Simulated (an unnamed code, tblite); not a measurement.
SnH₂C: GFN1-xTB, run from Python

These are simulated results from tblite 0.8.0, not measurements. The cell was built from a prototype and was relaxed with r2SCAN in plane waves (unnamed code). It may be hypothetical. It is a single sheet, repeated along a and b, with vacuum along c. All runs are without spin polarisation.

In-plane lattice: a = 3.576 Å, b = 3.576 Å, γ = 120.0°; thickness between the outer nuclei 3.48 Å. Around C lie 1 H at 1.10 Å and 3 Sn at 2.17 Å; around Sn lie 1 H at 1.72 Å and 3 C at 2.17 Å; around H lie 1 C at 1.10 Å; around H lie 1 Sn at 1.72 Å.

tblite solves periodic systems at the zone centre alone, so the script builds a cluster of 3×3×1 conventional cells (36 atoms), which folds in a coarse mesh of k points.

Input script:

```python
import json
from ase import Atoms
from ase.build import make_supercell
from ase.units import Bohr, GPa, Hartree
from tblite.interface import Calculator

atoms = Atoms(['C', 'Sn', 'H', 'H'],
              cell=[[3.57572763, 0.0, 0.0], [-1.78786381, 3.09667096, 0.0], [0.0, 0.0, 30.63173334]],
              scaled_positions=[[0.333333333, 0.666666667, 0.337177466], [0.666666667, 0.333333333, 0.315512737], [0.333333333, 0.666666667, 0.372935696], [0.666666667, 0.333333333, 0.259319343]],
              pbc=True)
cluster = make_supercell(atoms, [[3, 0, 0], [0, 3, 0], [0, 0, 1]])
calc = Calculator('GFN1-xTB', cluster.numbers, cluster.positions / Bohr, lattice=cluster.cell[:] / Bohr, periodic=cluster.pbc)
calc.set('temperature', 0.02 / Hartree)
calc.set('max-iter', 150)
res = calc.singlepoint()
levels = res.get('orbital-energies') * Hartree
nv = round(res.get('orbital-occupations').sum() / 2)
cells = len(cluster) // len(atoms)
out = {'energy_per_cell': res.get('energy') * Hartree / cells, 'homo': levels[nv - 1], 'lumo': levels[nv],
       'stress': (-res.get('virial') * Hartree / cluster.get_volume() / GPa).tolist(), 'charges': res.get('charges')[:len(atoms)].tolist(), 'electrons': 2 * nv / cells}
json.dump(out, open('results.json', 'w'))
for key, value in out.items():
    print(key, value)
```

Command: `python run.py`.

What it printed:

```
------------------------------------------------------------
  cycle        total energy    energy error   density error
------------------------------------------------------------
      1     -50.98985806662  -5.1227158E+01   4.9082343E-01
      2     -51.02194855317  -3.2090487E-02   2.6992153E-01
      3     -50.99300211414   2.8946439E-02   7.4916514E-02
      4     -51.02868823329  -3.5686119E-02   1.1091983E-02
      5     -51.03042662215  -1.7383889E-03   8.4491531E-04
      6     -51.03043069425  -4.0721035E-06   1.9847665E-04
      7     -51.03043090487  -2.1061604E-07   7.8606602E-05
      8     -51.03043093129  -2.6420174E-08   3.6171622E-06
------------------------------------------------------------

energy_per_cell -154.28986167346054
homo -10.3671513261679
lumo -8.059321930762707
stress [[-1.1465613054425996, -3.43215361483887e-08, 1.1841458026262386e-08], [-3.4321536046293116e-08, -1.1465612965437606, -1.7354190691588613e-08], [1.184145803580306e-08, -1.7354190725929843e-08, -0.4822448645347598]]
charges [-0.17134970108734549, 0.17264604786259447, 0.03279092076476234, -0.03408723104883925]
electrons 10.0
```

The cycle table is in hartree for the whole cluster, and the lines after it are in eV (the energy for one cell). The printed stress is in GPa and positive in compression, and the pressure is its mean diagonal, here averaged over the vacuum too.

GFN1-xTB gives a gap of 2.31 eV. On the same cell, plane-wave PBE (unnamed code, 12×12×1 k points and the special points) gives a gap of 2.27 eV and r2SCAN a gap of 2.60 eV; on shared hosts these took about 13 and 30 core-seconds on the 4-atom cell. Spin-orbit coupling, left out in all these runs, can cut or reorder the gap by tenths of an eV, up to about 1 eV with Pb or Bi. xTB was fitted to molecules, so gaps, charges and pressures of solids can be far off, and the gap also depends on the size of the cluster.

xTB was fitted mostly to molecules, and a small cluster samples few k points, so gaps, pressures and kinks along a curve can be far from a solid's.

Spin-orbit coupling is left out, which matters wherever the heavy atoms make up the band edges.
